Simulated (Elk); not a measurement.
# Turning relativity up and down in Os (bcc type)

```xyz
1
Lattice="-1.5283 1.5283 1.5283 1.5283 -1.5283 1.5283 1.5283 1.5283 -1.5283" Properties=species:S:1:pos:R:3 pbc="T T T"
Os    0.0000    0.0000    0.0000
```

This is a prototype cell at a chosen volume, and whether it is the ground state is a separate question.

Level of theory: DFT with PBE, scalar-relativistic, in Elk 11.2.3 (with local patches); a Γ-centred 18×18×18 k mesh, Fermi–Dirac smearing of 0.082 eV, R·Kmax = 7.5, lmax = 8, sphere radii Os 2.38 bohr, no spin polarisation. all-electron APW+lo with Dirac cores.

Spin–orbit coupling is left out of the bands (the Dirac cores keep it), which matters for the heavy atoms. Elk's basis wasn't converged run by run.

The speed of light is multiplied by the factor in the first column at a fixed cell: 100 is the non-relativistic limit, and factors under 1 make relativity stronger than in nature. Core levels are depths below the Fermi level (valence top where gapped); d and s states are counted within 12 eV under the Fermi level.

```
c/c0  N(EF), interpolated DOS (states/eV/atom)  Os 4s (eV)  Os 4p splitting (eV)  centre of filled d (eV)  filled s in the sphere (e)  sphere electrons − Z, Os
   1                                         ?       625.9                 78.45                    -3.53                        0.41                    -2.065
1.15                                      1.35       596.2                 55.62                    -3.47                        0.37                    -2.042
 1.3                                      1.39       577.8                 41.76                    -3.43                        0.35                    -2.024
   3                                      1.49       530.7                  7.00                    -3.31                        0.30                    -1.966
 100                                      1.51       521.0                  0.01                    -3.28                        0.28                    -1.951
```

Question: What belongs in the row "1", column "N(EF), interpolated DOS (states/eV/atom)"?

Answer: 1.29.

Timing: 5 timed runs behind this needed 38 to 43 s of wall time each (median 39 s), on one thread of Arm Neoverse V1. Launch command: `OMP_NUM_THREADS=1 elk`. The hosts were shared, so the times are rough.
